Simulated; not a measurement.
The calculation used DFT PBE, scalar-relativistic, plane waves, PAW, and for the lanthanide a 4f-in-core norm-conserving potential. All cells share a 690 eV cutoff and Γ-centred k meshes spaced at most about 0.3 Å⁻¹ (about 0.25 or finer for metals, 2π included). No spin polarisation.

These are static total energies at zero pressure.

Compare these two cells of Tm3ZrO, each relaxed at this level.

A.

```
Tm Zr O
1.0
     6.37198    0.00000    0.00000
     0.00000    6.37198    0.00000
     0.00000    0.00000    3.92770
Tm Zr O
3 1 1
Direct
  0.00000 0.50000 0.00000
  0.50000 0.00000 0.00000
  0.00000 0.00000 0.00000
  0.50000 0.50000 0.00000
  0.50000 0.50000 0.50000
```

B.

```
Tm Zr O
1.0
     5.37108    0.00000    0.00000
     0.00000    5.37108    0.00000
     0.00000    0.00000    5.37108
Tm Zr O
3 1 1
Direct
  0.50000 0.00000 0.00000
  0.00000 0.50000 0.00000
  0.00000 0.00000 0.50000
  0.00000 0.00000 0.00000
  0.50000 0.50000 0.50000
```

Question: Which would you expect to be lower, and how large is the difference?

Answer: A is lower, by 0.91 eV/atom. A has space group P4/mmm (No. 123), 31.9 Å³/atom and no gap on its mesh; B has the antiperovskite type, space group Pm-3m (No. 221), 31.0 Å³/atom and no gap. Counting Tm or Zr atoms around O (for each partner element, those within 1.25 times its shortest distance or 1.15 times the sum of covalent radii, where it is the nearest in units of that sum or under 1.3; the shortest distance is added where it exceeds 1.18 times the sum of covalent radii), A has O 2 and B has O 12 from 3.8 Å. Even the lower one lies +0.07 eV/atom against the reference forms of the elements (uncorrected), a margin that errors in the energy of the gaseous reference can exceed. In A, Tm on a site of symmetry mmm is surrounded by 2 Tm at 3.19 Å, 2 Zr at 3.19 Å, 4 O at 3.74 Å and 2 Tm at 3.93 Å; Zr is surrounded by 2 O at 1.96 Å and 4 Tm at 3.19 Å; O is surrounded by 2 Zr at 1.96 Å; 1 more site not described. In B, Tm is surrounded by 2 Zr at 2.69 Å, 4 O at 3.80 Å and 8 Tm at 3.80 Å; Zr has 6 Tm at 2.69 Å; O has 12 Tm at 3.80 Å (long against the sum of covalent radii). Both come from invented guesses. The lowest form computed isn't among them: it has the antiperovskite type, space group Pm-3m (No. 221), 21.4 Å³/atom and lies 1.17 eV/atom below the best shown.

A magnetic state wasn't ruled out in cells without spin, among them P4/mmm, Pm-3m. Cells relaxed within their symmetry can be saddle points. Some structure types and database cells were kept out of the candidates from the start, so a known form may be missing.

The lanthanide is trivalent by construction, without f bands, f moments or other valences.
